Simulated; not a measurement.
# ZnSnN2: one candidate of a structure search

Aim: relax a trial structure of ZnSnN2 and see where it ends.

Program: an electronic-structure code. Level of theory: DFT PBE, scalar-relativistic, plane waves, PAW. These are calculated values, not measurements.

1 further run of the same task is left out (it didn't finish).

**1. The system as given**

Symmetry: P6/mmm, No. 191, hexagonal system. Conventional cell: a = 3.835 Å, b = 3.835 Å, c = 4.787 Å, α = 90.00°, β = 90.00°, γ = 120.00°. Zn (site symmetry 6/mmm) has 2 Sn at 2.39 Å as nearest neighbours. Sn (site symmetry 6/mmm) is surrounded by 6 N at 2.21 Å and 2 Zn at 2.39 Å. N (site symmetry -6m2) is surrounded by 3 Sn at 2.21 Å and 3 N at 2.21 Å.

As a file:

```
CELL_PARAMETERS angstrom
3.83526 0.00000 0.00000
-1.91763 3.32143 0.00000
0.00000 0.00000 4.78659
ATOMIC_POSITIONS crystal
Zn 0.00000 0.00000 0.50000
Sn 0.00000 0.00000 0.00000
N 0.33333 0.66667 0.00000
N 0.66667 0.33333 0.00000
```

The cell is invented: random cell by space group and Wyckoff sites (P6/mmm, No. 191). The dimensions are guesses.

**2. The guess as it stands, on a coarse mesh**

input.yaml

```yaml
crystal:
  lattice:
    - [3.8352606, 0.0, 0.0]
    - [-1.9176303, 3.32143311, 0.0]
    - [0.0, 0.0, 4.78658671]
  atoms:
    - { symbol: Zn, position: [0.0, 0.0, 0.5] }
    - { symbol: Sn, position: [0.0, 0.0, 0.0] }
    - { symbol: "N", position: [0.33333333, 0.66666667, 0.0] }
    - { symbol: "N", position: [0.66666667, 0.33333333, 0.0] }
basis:
  ecutwfc: 420
kpoints:
  mp_grid: { grid: [6, 6, 4] }
hamiltonian:
  xc: pbe
scf:
  occupations: { method: gaussian, width: 0.1 }
  lower_state_search: "off"
output:
  forces: true
  stress: true
  eigenvalues: true
```

On the command line:

```sh
$ dft run input.yaml --threads 1 --pin off --max-ram 2048MiB --backend cpu --events-out ev --progress --plain --runs-dir out
```

What it wrote, shortened:

```text
[...]
SCF converged after 7 iterations
Free energy (F): -10103.484475 eV
[...]
E sigma→0 (E₀):  -10103.482178 eV
Entropy (-TS):   -0.004595 eV (-1.149 meV/atom)
Fermi energy:    8.552967 eV
[...]
--- Forces (eV/Å), atoms counted from 1 ---
  atom   1  Zn     0.00000000     0.00000000     0.00000000
  atom   2  Sn     0.00000000     0.00000000     0.00000000
  atom   3  N     -0.00000000     0.00000000    -0.00000000
  atom   4  N     -0.00000000    -0.00000000     0.00000000
[...]
--- Stress (GPa, compression-positive) ---
       13.478680       0.000000      -0.000000
        0.000000      13.478680      -0.000000
       -0.000000      -0.000000      30.389344
  P = ⅓ Tr σ = 19.1156 GPa (191.156 kbar)
--- Band table (eV; the first three rows and the last of 21) ---
  k-point 0: bands = ["-13.0319", "-12.6336", "-12.6336", "-12.6021", "-12.6021", "-8.0544", "-2.1583", "1.1903", "1.5425", "1.5425", "1.6893", "1.6893", "3.5947", "4.0441", "4.9738", "4.9738", "6.3424", "6.3424", "9.1270", "10.4933", "11.0042", "15.4226"]
[...]
```

It took 2.6 s on 1 thread of Arm Neoverse V1, shared host; peak memory 0.33 GiB.

The probe gives pressure 19.1 GPa, largest force 0.00 eV/Å, gap on this mesh none (metal). A guess like this is first relaxed loosely on the coarse mesh.

**3. Rough relaxation on the coarse mesh**

Changes to input.yaml since step 2:

```diff
@@ -23 +23,6 @@
   eigenvalues: true
+relax:
+  adjacent_minimum: "off"
+  f_tol: 0.04
+  max_steps: 70
+  cell: { stress_tol: 0.4 }
```

On the command line:

```sh
$ dft run input.yaml --threads 1 --pin off --max-ram 2048MiB --backend cpu --events-out ev --progress --plain --runs-dir out
```

What it wrote:

```text
Warning: RAYON_NUM_THREADS=1 ignored (pool sized by the plan → 1); use --threads N
Engine: dft, aarch64-unknown-linux-gnu
Pseudopotentials: kind: paw
Pseudopotential: Zn, paw, valence charge 12, recommended cutoff 420 eV (normal), Zn.paw
Pseudopotential: Sn, paw, valence charge 14, recommended cutoff 420 eV (normal), Sn.paw
Pseudopotential: N, paw, valence charge 5, recommended cutoff 420 eV (normal), N.paw
Functional definition: PBE
  parameter kappa = 0.804
  parameter beta = 0.06672455060314922
  exchange = pbe_x(kappa = kappa, mu = beta*pi^2/3)
  correlation = pbe_c(beta = beta)
Crystal: 4 atoms, lattice volume = 60.974 Å³
Basis set: ecut = 420 eV, 1191 PW (Γ), exchange–correlation on 54×54×64 points (8 copies of the dense FFT grid, shifted against one another)
Bands: 22, of which v1, the nominal top of the filled ones, is band 18 counted from 1 (17 counted from 0)
Symmetry: 24 space group operations
Space group: P6/mmm (ITA 191), of the structure as read, at distance tolerance 3.9e-5 Å
k-points: 21 of 144
Non-local potential: Zn, projectors of the file, l = 0: 2, l = 1: 2, l = 2: 3, l = 3: 1
Non-local potential: Sn, projectors of the file, l = 0: 2, l = 1: 2, l = 2: 2, l = 3: 2
Non-local potential: N, projectors of the file, l = 0: 2, l = 1: 2, l = 2: 1
PAW form: soft (Blöchl's): semilocal exchange-correlation on the pseudo side does not see the compensation charge
PAW one-centre angular grid: Zn, 590 points (default); XC on 64 Gauss nodes
PAW one-centre angular grid: Sn, 590 points (default); XC on 64 Gauss nodes
PAW one-centre angular grid: N, 110 points (default); XC on 64 Gauss nodes
Initial density: superposition of atomic densities (neutral atoms: chi_scale 0, normalization atom), corrected by the library's trained network
Initial wavefunctions: pseudopotential atomic-orbital guess
Functional: x = pbe(κ = 0.804, μ = 0.2195149727645171), c = pbe(β = 0.06672455060314922)
SCF iter   1: F=—  HF=-10103.499607 eV  |F-HF|=—  |Δ(HF+E_count)|=         —  Δρ=8.54e-3  dr2=4.21e-2  ethr=1.77e-3  ⟨swp⟩=5.4  Hψ=2127  notcnv=0
preconditioner: auto → LDOS  [insulator: Δε(μ)=0.207 eV  Ē_g=13.122 eV  σ=0.100 eV  W_gap=0.58  n_scr=20 (ndim 8)  ℏωp=28.5 eV  f_vac=0.040  D(μ)=0.82/eV (n_scr^D=2)  ε∞_Penn≈5.7  β→1.0]
SCF iter   2: F=—  HF=-10103.494252 eV  |F-HF|=—  |Δ(HF+E_count)|=   5.36e-3  Δρ=6.38e-3  dr2=2.23e-2  ethr=1.17e-4  ⟨swp⟩=2.3  Hψ=1014  notcnv=0
SCF iter   3: F=—  HF=-10103.487517 eV  |F-HF|=—  |Δ(HF+E_count)|=   6.74e-3  Δρ=3.73e-3  dr2=5.30e-3  ethr=6.20e-5  ⟨swp⟩=2.7  Hψ=938  notcnv=0
SCF iter   4: F=—  HF=-10103.484647 eV  |F-HF|=—  |Δ(HF+E_count)|=   2.87e-3  Δρ=6.37e-4  dr2=1.79e-4  ethr=1.47e-5  ⟨swp⟩=2.0  Hψ=762  notcnv=0
SCF iter   5: F=—  HF=-10103.484546 eV  |F-HF|=—  |Δ(HF+E_count)|=   1.02e-4  Δρ=8.24e-5  dr2=2.66e-6  ethr=4.98e-7  ⟨swp⟩=2.0  Hψ=799  notcnv=0
SCF iter   6: F=—  HF=-10103.484475 eV  |F-HF|=—  |Δ(HF+E_count)|=   7.03e-5  Δρ=1.49e-5  dr2=1.37e-7  ethr=7.38e-9  ⟨swp⟩=2.0  Hψ=687  notcnv=0
SCF iter   7: F=-10103.484475 eV  HF=-10103.484475 eV  |F-HF|=1.79e-9  |Δ(HF+E_count)|=   1.92e-8  Δρ=3.69e-6  dr2=4.15e-9  ethr=2.78e-10  ⟨swp⟩=6.1  Hψ=2138  notcnv=0
SCF 1 converged in 7 iterations: F = -10103.484475 eV  dr2 = 4.15e-9
relax step   1: F+E_penalty+E_count = -10103.48447544 eV  Δ(F+E_penalty+E_count) = +0.000e0 eV  max|allowed force component| = 3.701e-16 eV/Å  Δτ_max = 0.0000 Å  P = +19.116 GPa  Ω = 60.974 Å³  (7 SCF iters, dr2 threshold 1.00e-7 eV, accepted)
Crystal: 4 atoms, lattice volume = 66.350 Å³
Basis set: ecut = 420 eV, 1289 PW (Γ), exchange–correlation on 54×54×64 points (8 copies of the dense FFT grid, shifted against one another)
Initial density: handed on by an earlier stage of this run
Initial wavefunctions: those handed on with the density
iter 1 solved again at ethr=4.94e-5 eV; its pass at ethr=3.10e-3 eV (dr2=1.78e-2 eV) is discarded
SCF iter   1: F=—  HF=-10104.023859 eV  |F-HF|=—  |Δ(HF+E_count)|=         —  Δρ=5.35e-3  dr2=1.80e-2  ethr=4.94e-5  ⟨swp⟩=1.5  Hψ=3108  notcnv=0
preconditioner: auto → LDOS  [insulator: Δε(μ)=0.209 eV  Ē_g=12.872 eV  σ=0.100 eV  W_gap=0.61  n_scr=20 (ndim 8)  ℏωp=27.4 eV  f_vac=0.069  D(μ)=0.86/eV (n_scr^D=2)  ε∞_Penn≈5.5  β→1.0]
SCF iter   2: F=—  HF=-10104.024193 eV  |F-HF|=—  |Δ(HF+E_count)|=   3.34e-4  Δρ=4.10e-3  dr2=1.38e-2  ethr=4.94e-5  ⟨swp⟩=2.0  Hψ=922  notcnv=0
SCF iter   3: F=—  HF=-10104.020792 eV  |F-HF|=—  |Δ(HF+E_count)|=   3.40e-3  Δρ=1.83e-3  dr2=1.47e-3  ethr=3.83e-5  ⟨swp⟩=2.2  Hψ=902  notcnv=0
SCF iter   4: F=—  HF=-10104.020217 eV  |F-HF|=—  |Δ(HF+E_count)|=   5.75e-4  Δρ=2.74e-4  dr2=6.17e-5  ethr=4.07e-6  ⟨swp⟩=2.0  Hψ=650  notcnv=0
SCF iter   5: F=—  HF=-10104.019960 eV  |F-HF|=—  |Δ(HF+E_count)|=   2.57e-4  Δρ=7.11e-5  dr2=1.68e-6  ethr=1.71e-7  ⟨swp⟩=2.0  Hψ=703  notcnv=0
SCF iter   6: F=-10104.019961 eV  HF=-10104.019961 eV  |F-HF|=4.01e-8  |Δ(HF+E_count)|=   7.94e-7  Δρ=1.80e-5  dr2=1.91e-7  ethr=1.11e-9  ⟨swp⟩=6.9  Hψ=2368  notcnv=0
SCF 2 converged in 6 iterations: F = -10104.019961 eV  dr2 = 1.91e-7
relax step   2: F+E_penalty+E_count = -10104.01996114 eV  Δ(F+E_penalty+E_count) = -5.355e-1 eV  max|allowed force component| = 3.701e-16 eV/Å  Δτ_max = 0.0000 Å  P = +8.118 GPa  Ω = 66.350 Å³  energy of the carried Pulay correction = -1.350e-2 eV  (6 SCF iters, dr2 threshold 4.00e-7 eV, accepted)
Crystal: 4 atoms, lattice volume = 70.722 Å³
Basis set: ecut = 420 eV, 1385 PW (Γ), exchange–correlation on 54×54×64 points (8 copies of the dense FFT grid, shifted against one another)
iter 1 solved again at ethr=2.61e-5 eV; its pass at ethr=3.10e-3 eV (dr2=9.41e-3 eV) is discarded
SCF iter   1: F=—  HF=-10104.237514 eV  |F-HF|=—  |Δ(HF+E_count)|=         —  Δρ=3.50e-3  dr2=9.23e-3  ethr=2.61e-5  ⟨swp⟩=1.9  Hψ=3248  notcnv=0
preconditioner: auto → LDOS  [insulator: Δε(μ)=0.368 eV  Ē_g=12.674 eV  σ=0.100 eV  W_gap=0.68  n_scr=22 (ndim 8)  ℏωp=26.5 eV  f_vac=0.077  D(μ)=1.47/eV (n_scr^D=8)  ε∞_Penn≈5.4  β→1.0]
SCF iter   2: F=—  HF=-10104.237192 eV  |F-HF|=—  |Δ(HF+E_count)|=   3.22e-4  Δρ=2.41e-3  dr2=3.23e-3  ethr=2.57e-5  ⟨swp⟩=2.0  Hψ=881  notcnv=0
SCF iter   3: F=—  HF=-10104.236408 eV  |F-HF|=—  |Δ(HF+E_count)|=   7.84e-4  Δρ=1.93e-3  dr2=1.51e-3  ethr=8.98e-6  ⟨swp⟩=2.9  Hψ=1073  notcnv=0
SCF iter   4: F=—  HF=-10104.235730 eV  |F-HF|=—  |Δ(HF+E_count)|=   6.78e-4  Δρ=5.96e-4  dr2=1.58e-4  ethr=4.20e-6  ⟨swp⟩=2.0  Hψ=592  notcnv=0
SCF iter   5: F=—  HF=-10104.235317 eV  |F-HF|=—  |Δ(HF+E_count)|=   4.13e-4  Δρ=1.40e-4  dr2=7.86e-6  ethr=4.39e-7  ⟨swp⟩=2.7  Hψ=900  notcnv=0
SCF iter   6: F=-10104.235315 eV  HF=-10104.235315 eV  |F-HF|=1.67e-7  |Δ(HF+E_count)|=   1.92e-6  Δρ=2.03e-5  dr2=1.53e-7  ethr=1.11e-9  ⟨swp⟩=5.7  Hψ=2667  notcnv=0
SCF 3 converged in 6 iterations: F = -10104.235315 eV  dr2 = 1.53e-7
relax step   3: F+E_penalty+E_count = -10104.23531481 eV  Δ(F+E_penalty+E_count) = -2.154e-1 eV  max|allowed force component| = 5.366e-16 eV/Å  Δτ_max = 0.0000 Å  P = +2.427 GPa  Ω = 70.722 Å³  energy of the carried Pulay correction = -2.371e-2 eV  (6 SCF iters, dr2 threshold 4.00e-7 eV, accepted)
[... 11 lines left out ...]
relax step   4: F+E_penalty+E_count = -10104.29563229 eV  Δ(F+E_penalty+E_count) = -6.032e-2 eV  max|allowed force component| = 1.924e-15 eV/Å  Δτ_max = 0.0000 Å  P = +0.211 GPa  Ω = 73.275 Å³  energy of the carried Pulay correction = -2.941e-2 eV  (6 SCF iters, dr2 threshold 4.00e-7 eV, accepted)
[... 11 lines left out ...]
relax step   5: F+E_penalty+E_count = -10104.30383897 eV  Δ(F+E_penalty+E_count) = -8.207e-3 eV  max|allowed force component| = 4.996e-16 eV/Å  Δτ_max = 0.0000 Å  P = +0.188 GPa  Ω = 73.911 Å³  energy of the carried Pulay correction = -3.084e-2 eV  (6 SCF iters, dr2 threshold 4.00e-7 eV, accepted)
[... 12 lines left out ...]
relax step   6: F+E_penalty+E_count = -10104.40790398 eV  Δ(F+E_penalty+E_count) = -1.041e-1 eV  max|allowed force component| = 2.718e-16 eV/Å  Δτ_max = 0.0000 Å  P = +1.613 GPa  Ω = 73.911 Å³  stress off target by 2.87e0 GPa  SCF on the basis re-selected at this cell (its energy is not comparable with the rows above)  (7 SCF iters)
[... 12 lines left out ...]
relax step   7: F+E_penalty+E_count = -10104.42651527 eV  Δ(F+E_penalty+E_count) = -1.861e-2 eV  max|allowed force component| = 5.829e-16 eV/Å  Δτ_max = 0.0000 Å  P = +0.420 GPa  Ω = 76.041 Å³  energy of the carried Pulay correction = -4.613e-3 eV  (6 SCF iters, dr2 threshold 4.00e-7 eV, accepted)
[... 10 lines left out ...]
relax step   8: F+E_penalty+E_count = -10104.42840565 eV  Δ(F+E_penalty+E_count) = -1.890e-3 eV  max|allowed force component| = 7.957e-16 eV/Å  Δτ_max = 0.0000 Å  P = +0.044 GPa  Ω = 77.408 Å³  energy of the carried Pulay correction = -8.066e-3 eV  (5 SCF iters, dr2 threshold 4.00e-7 eV, accepted)
iter 1 solved again at ethr=2.16e-7 eV; its pass at ethr=3.10e-3 eV (dr2=7.78e-5 eV) is discarded
SCF iter   1: F=—  HF=-10104.436767 eV  |F-HF|=—  |Δ(HF+E_count)|=         —  Δρ=4.55e-4  dr2=1.64e-5  ethr=2.16e-7  ⟨swp⟩=2.9  Hψ=3388  notcnv=0
preconditioner: auto → LDOS  [metal: Δε(μ)=0.089 eV  Ē_g=12.485 eV  σ=0.100 eV  W_gap=0.46  n_scr=22 (ndim 8)  ℏωp=25.3 eV  f_vac=0.071  D(μ)=1.58/eV (n_scr^D=8)  β→1.0]
SCF iter   2: F=—  HF=-10104.438352 eV  |F-HF|=—  |Δ(HF+E_count)|=   1.58e-3  Δρ=1.22e-4  dr2=1.34e-5  ethr=4.56e-8  ⟨swp⟩=2.0  Hψ=739  notcnv=0
SCF iter   3: F=—  HF=-10104.438351 eV  |F-HF|=—  |Δ(HF+E_count)|=   2.51e-7  Δρ=6.22e-5  dr2=2.39e-6  ethr=3.72e-8  ⟨swp⟩=2.0  Hψ=696  notcnv=0
SCF iter   4: F=—  HF=-10104.438353 eV  |F-HF|=—  |Δ(HF+E_count)|=   1.63e-6  Δρ=1.90e-5  dr2=1.45e-7  ethr=6.65e-9  ⟨swp⟩=2.0  Hψ=661  notcnv=0
SCF iter   5: F=—  HF=-10104.438353 eV  |F-HF|=—  |Δ(HF+E_count)|=   2.91e-7  Δρ=4.52e-6  dr2=5.55e-9  ethr=4.04e-10  ⟨swp⟩=2.4  Hψ=704  notcnv=0
SCF iter   6: F=-10104.438353 eV  HF=-10104.438353 eV  |F-HF|=5.46e-10  |Δ(HF+E_count)|=   4.24e-8  Δρ=1.03e-6  dr2=3.97e-10  ethr=7.11e-12  ⟨swp⟩=4.8  Hψ=1668  notcnv=0
SCF 9 converged in 6 iterations: F = -10104.438353 eV  dr2 = 3.97e-10
relax step   9: F+E_penalty+E_count = -10104.43835327 eV  Δ(F+E_penalty+E_count) = -9.948e-3 eV  max|allowed force component| = 8.697e-16 eV/Å  Δτ_max = 0.0000 Å  P = +0.077 GPa  Ω = 77.408 Å³  stress off target by 3.17e-1 GPa  SCF on the basis re-selected at this cell (its energy is not comparable with the rows above)  (6 SCF iters)
basis re-selected at this cell: Δ(F+E_penalty+E_count) = -9.948e-3 eV, ΔP = +0.033 GPa vs the last step (what re-selecting the basis moved, of the pressure what is left beyond the Pulay correction that the steps carried, after the strain that the cell walked since its last selection, with what the two solves' SCF thresholds leave and, on support functions, any second-order correction that the steps lacked; it is no measure of the basis error at this ecutwfc). This SCF's stress stands 3.17e-1 GPa from its target on what of the cell is left free (relax.cell.stress_tol is 4.00e-1 GPa) and its largest allowed force component is 8.70e-16 eV/Å (relax.f_tol is 4.00e-2 eV/Å): within both
SCF converged after 6 iterations
Free energy (F): -10104.438353 eV
Harris-Foulkes:  -10104.438353 eV  (|F-HF|=5.46e-10)
Internal energy: -10104.430445 eV  (E = F + TS)
E sigma→0 (E₀):  -10104.434399 eV
Entropy (-TS):   -0.007908 eV (-1.977 meV/atom)
Fermi energy:    5.768765 eV
--- Per-component energies (eV) ---
  E_band       = -157.144585
  E_kinetic    = 563.413763
  E_local      = -3651.329080  (includes V_loc(G=0)·N_el)
  E_nonlocal   = 675.927720
  E_hartree    = 1669.469728
  E_xc         = -633.139323
  E_vxc        = -291.746745  (∫ρ·V_xc dr)
  E_paw        = -6219.404412  (= ΣΔE_a)
  E_vpaw       = -792.349129  (= ΣTr[D̂ρ^β])
  E_aug_tail   = -0.000224  (compensation charges beyond the density's cutoff)
  E_ewald      = -2509.368617
  E_smearing   = -0.007908  (= −TS)
  E_closure    = -0.000000  (closes the sum)
  Σ components = -10104.438353   (vs F -10104.438353, Δ=0.00e0)
--- Forces (eV/Å), atoms counted from 1 ---
  atom   1  Zn     0.00000000     0.00000000     0.00000000
  atom   2  Sn    -0.00000000    -0.00000000     0.00000000
  atom   3  N      0.00000000     0.00000000    -0.00000000
  atom   4  N      0.00000000    -0.00000000     0.00000000
  max |Σ_I F_I| component: 5.18e-16 eV/Å
--- Stress (GPa, compression-positive) ---
       -0.042620      -0.000000       0.000000
       -0.000000      -0.042620      -0.000000
        0.000000      -0.000000       0.316526
  P = ⅓ Tr σ = 0.0771 GPa (0.771 kbar)
--- Band table (eV; the first three rows and the last of 21) ---
  k-point 0: bands = ["-15.6251", "-15.3632", "-15.3632", "-15.3584", "-15.3584", "-10.0963", "-4.9244", "-0.7175", "-0.5586", "-0.5586", "-0.5574", "-0.5574", "1.4542", "1.6941", "2.4900", "2.4900", "3.8839", "3.8839", "5.8236", "6.4268", "8.0279", "12.9089"]
  k-point 1: bands = ["-15.6241", "-15.3632", "-15.3632", "-15.3584", "-15.3584", "-10.0900", "-4.9244", "-0.7476", "-0.5633", "-0.5633", "-0.5570", "-0.5570", "0.7110", "2.4896", "2.4896", "2.7516", "3.9000", "3.9000", "5.2323", "6.4208", "8.9476", "12.9467"]
  k-point 2: bands = ["-15.6232", "-15.3631", "-15.3631", "-15.3584", "-15.3584", "-10.0837", "-4.9243", "-0.7848", "-0.5680", "-0.5680", "-0.5566", "-0.5566", "0.4183", "2.4892", "2.4892", "3.6192", "3.9158", "3.9158", "4.5012", "6.4140", "10.6326", "11.4127"]
  k-point 20: bands = ["-15.4952", "-15.3769", "-15.3769", "-15.3567", "-15.3567", "-7.6990", "-7.6990", "-2.8298", "-0.7187", "-0.5890", "-0.5890", "-0.5338", "-0.5338", "3.3565", "3.9177", "3.9177", "4.2661", "4.2661", "6.6383", "7.5855", "8.9520", "8.9520"]
--- Relaxed structure (7 steps of the walk, 7 accepted, 2 SCFs on fresh bases) ---
  F+E_penalty+E_count = -10104.43835327 eV   max|allowed force component| = 8.697e-16 eV/Å   (the final SCF, on the basis selected at the relaxed cell)
  cell:  # Å, volume = 77.4084 Å³
    - [3.928305544419244, -4.9418826421270335e-33, -1.6631735266710048e-17]
    - [-1.964152772209622, 3.402012395294325, 8.315867633355027e-18]
    - [-2.0757192611286812e-17, 3.688911200424833e-33, 5.792247235668878]
  atoms:
    - { symbol: Zn, position: [3.851859888774472e-34, -6.2212974574952525e-34, 0.49999999999999994] }
    - { symbol: Sn, position: [-1.2485810006377966e-34, 7.852123004605668e-35, -7.418412301374843e-68] }
    - { symbol: N, position: [0.3333333333333333, 0.6666666666666666, 2.700796675831775e-34] }
    - { symbol: N, position: [0.6666666666666666, 0.3333333333333333, -1.925929944387236e-34] }
```

Run time: 23 s. Hardware: 1 thread of Arm Neoverse V1, shared host; peak memory 0.36 GiB.

Relaxation path:

```csv
step,energy from step 1 (eV/cell),largest force component (eV/Å),pressure (GPa),volume (Å³)
1,0.0000,0.0000,19.12,60.97
2,-0.5355,0.0000,8.12,66.35
3,-0.7508,0.0000,2.43,70.72
4,-0.8112,0.0000,0.21,73.28
5,-0.8194,0.0000,0.19,73.91
6,-0.9234,0.0000,1.61,73.91
7,-0.9420,0.0000,0.42,76.04
8,-0.9439,0.0000,0.04,77.41
9,-0.9539,0.0000,0.08,77.41
```

Step 1 is the start. Steps 6, 9 each repeat the geometry before them on a plane-wave basis chosen anew, so the energy can jump there without any move.

|  | before | after | change |
| --- | --- | --- | --- |
| a (Å) | 3.835 | 3.928 | +2.4 % |
| b (Å) | 3.835 | 3.928 | +2.4 % |
| c (Å) | 4.787 | 5.792 | +21.0 % |
| volume (Å³/atom) | 15.24 | 19.35 | +27.0 % |
| shortest distance (Å) | 2.214 | 2.268 | +2.4 % |
| space group (0.01 Å) | P6/mmm | P6/mmm | same |

The run keeps the 24 symmetry operations of the start, so it could not have lowered the symmetry.

[end of part 1 of 2]
